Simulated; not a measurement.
## Equation of state of caesium, fcc

Theory: DFT, PBEsol, plane waves (420 eV) with PAW, scalar-relativistic. The PAW files were generated under PBE, with cores re-solved for the functional.

The cell is scaled uniformly from the relaxed one, with fractional coordinates and shape fixed. Energies are extrapolated to zero smearing, pressures are those at the given smearing. Magnetic state: spin not included.

| V (Å³/atom) | E − E₀ (meV/atom) | P (GPa) |
| --- | --- | --- |
| 97.194 | 10.9 | 0.29 |
| 101.612 | 4.3 | 0.17 |
| 106.030 | 0.8 | 0.06 |
| 110.448 | 0.0 | -0.02 |
| 114.866 | 1.5 | -0.09 |
| 119.284 | 4.8 | -0.15 |
| 123.702 | 9.7 | -0.20 |

Question: Fit a third-order Birch-Murnaghan equation.

Answer: V₀ = 109.68 Å³/atom, B₀ = 2.1 GPa, B₀′ = 3.3.

Run times: 7 timed runs behind this (PBEsol equation of state) took 0.54 to 0.94 s of wall time each (median 0.77 s), on 2 threads of Intel Xeon 6975P-C (Granite Rapids). The hosts were shared, and the program was a development build.
